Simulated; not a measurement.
# Sc3AlN4: the band gap up the ladder of functionals

The task here is to estimate one member of a computed series from the others.

Code: an electronic-structure code. PAW datasets, plane waves. Simulation only: spin-unpolarised, and no claim that this is the phase found in nature.

## The system as given

The cell was relaxed beforehand with r2SCAN.

The symmetry is Pm (No. 6, monoclinic); a = 4.493 Å, b = 3.560 Å, c = 6.291 Å, β = 90.0° in the conventional setting, 12.58 Å³ an atom. Around Al lie 4 N at 1.96–2.02 Å; around Sc lie 5 N at 2.14–2.28 Å; around Sc lie 5 N at 2.05–2.31 Å; around Sc lie 5 N at 2.04–2.29 Å; around N lie 1 Al at 1.98 Å and 3 Sc at 2.04–2.05 Å.

As a file:

```cif
data_structure
_symmetry_space_group_name_H-M 'P 1'
_symmetry_Int_Tables_number 1
_cell_length_a 4.4931
_cell_length_b 3.5603
_cell_length_c 6.2913
_cell_angle_alpha 90.000
_cell_angle_beta 90.041
_cell_angle_gamma 90.000
_cell_volume 100.64
loop_
_atom_site_label
_atom_site_type_symbol
_atom_site_fract_x
_atom_site_fract_y
_atom_site_fract_z
_atom_site_occupancy
Al1 Al 0.03377 0.00000 0.66352 1
Sc1 Sc 0.05851 0.50000 0.16602 1
Sc2 Sc 0.55500 0.50000 0.82730 1
Sc3 Sc 0.55701 0.00000 0.34324 1
N1 N 0.59371 0.00000 0.66721 1
N2 N 0.56556 0.50000 0.16483 1
N3 N 0.06909 0.50000 0.81422 1
N4 N 0.06735 0.00000 0.35366 1
```

The first run:

Contents of input.yaml:

```yaml
crystal:
  lattice:
    - [4.4931214393, 0.0, -0.0018496415]
    - [0.0, 3.5602964143, 0.0]
    - [-0.0019612518, 0.0, 6.2913000467]
  atoms:
    - { symbol: Al, position: [0.0337679584, 0.0, 0.6635240293] }
    - { symbol: Sc, position: [0.0585139652, 0.5, 0.1660224121] }
    - { symbol: Sc, position: [0.5549989208, 0.5, 0.8273001327] }
    - { symbol: Sc, position: [0.5570067546, 0.0, 0.3432354974] }
    - { symbol: "N", position: [0.5937140353, 0.0, 0.6672071973] }
    - { symbol: "N", position: [0.5655633537, 0.5, 0.1648288801] }
    - { symbol: "N", position: [0.0690875569, 0.5, 0.8142173314] }
    - { symbol: "N", position: [0.0673474548, 0.0, 0.3536645198] }
kpoints:
  mp_grid: { grid: [6, 8, 4] }
  band_path:
    path:
      - [0.0, 0.0, 0.0]
      - [0.0, 0.5, 0.0]
      - [4.367682411239e-21, 0.5, 0.5]
      - [4.367682411239e-21, 0.0, 0.5]
      - [0.0, 0.0, 0.0]
      - [-0.5, 0.0, 0.5]
      - [-0.5, 0.5, 0.5]
      - [0.0, 0.5, 0.0]
      - [-0.5, 0.5, 1.450500375905e-17]
      - [-0.5, 0.0, 1.450500375905e-17]
      - [0.0, 0.0, 0.0]
    npoints: 10
hamiltonian:
  xc: pbe
scf:
  occupations: { method: fermi_dirac, width: 0.02 }
  n_extra_bands: 6
output:
  forces: true
  stress: true
  eigenvalues: true
```

On the command line:

```sh
> dft run input.yaml --threads 4 --pin off --max-ram 6451MiB --backend cpu --events-out ev --progress --plain --runs-dir out
```

Among the steps run: Band structure with PBE; r2SCAN at the same geometry; HSE06 at the same geometry; PBE0.

One table of the session follows, with a row left open; its other results are not shown here.

```
 level  gap (eV)
   PBE         ?
r2SCAN      1.37
 HSE06      2.09
  PBE0      2.80
```

Estimate the missing values for PBE.

**Answer.** gap (eV): 1.02. In the column «gap (eV)» it is the lowest.

Meshes: PBE 6×8×4, r2SCAN 6×8×4, HSE06 4×4×2, PBE0 4×4×2

PBE gives the least gap, 1.02 eV, and PBE0 the largest, 2.80 eV. PBE reaches 49 % of the HSE06 value, and r2SCAN 66 %. PBE0 lies 0.70 eV above HSE06, which differs from it by screening the long-range exchange.

To keep in mind: Warnings in the runs' records: stress exchange threshold loose, stress scf threshold loose.

Wall-clock times with 8 atoms in the input: PBE band structure, 9.2 s; r2SCAN single point, 14 s; HSE06 single point, 62 s; PBE0 single point, 62 s. They ran on 4 threads of Arm Neoverse V2. Each time covers all that its run computed. The hosts were shared with other jobs. The program was a development build.
